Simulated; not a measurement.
# BaO (CsCl type): the cost of one run

Computed with an electronic-structure code (DFT LDA, with the methods named in each step, unless a step's input says otherwise).

1 further run of the same task is left out (set aside as unsound or not needed).

## (1) Starting point

The structure is cubic, space group Pm-3m (No. 221). Conventional cell: a = 3.821 Å, b = 3.821 Å, c = 3.821 Å, α = 90.00°, β = 90.00°, γ = 90.00°. Around Ba (site symmetry m-3m) lie 8 O at 3.31 Å. O (site symmetry m-3m) is surrounded by 8 Ba at 3.31 Å.

Coordinates:

```cif
data_structure
_symmetry_space_group_name_H-M 'P 1'
_symmetry_Int_Tables_number 1
_cell_length_a 3.8207
_cell_length_b 3.8207
_cell_length_c 3.8207
_cell_angle_alpha 90.000
_cell_angle_beta 90.000
_cell_angle_gamma 90.000
_cell_volume 55.77
loop_
_atom_site_label
_atom_site_type_symbol
_atom_site_fract_x
_atom_site_fract_y
_atom_site_fract_z
_atom_site_occupancy
Ba1 Ba 0.00000 0.00000 0.00000 1
O1 O 0.50000 0.50000 0.50000 1
```

Whether this phase is the stable one at these pressures isn't tested.

Atoms are numbered in the order of the input: Ba1, O2.

## (2) Cell relaxed at zero pressure, PAW

Input file input.yaml:

```yaml
crystal:
  lattice:
    - [3.8207069992, 0.0, 0.0]
    - [0.0, 3.8207069992, 0.0]
    - [0.0, 0.0, 3.8207069992]
  atoms:
    - { symbol: Ba, position: [0.0, 0.0, 0.0] }
    - { symbol: O, position: [0.5, 0.5, 0.5] }
kpoints:
  mp_grid: { grid: [10, 10, 10] }
scf:
  occupations: { method: fermi_dirac, width: 0.1 }
hamiltonian:
  xc: lda
  pseudopotentials: { kind: paw }
output:
  forces: true
  stress: true
  write_density: true
  write_potential: true
  elf: true
  volumetric_format: npy
relax:
  f_tol: 0.005
  max_steps: 40
  cell: {}
```

Run with:

```bash
$ dft run input.yaml --threads 1 --pin off --max-ram 2048MiB --backend cpu --events-out ev --progress --plain --runs-dir out
```

Q: Estimate wall time and peak memory on 1 thread of Arm Neoverse N1, shared host.

About 31 s, with a peak of 0.34 GiB.
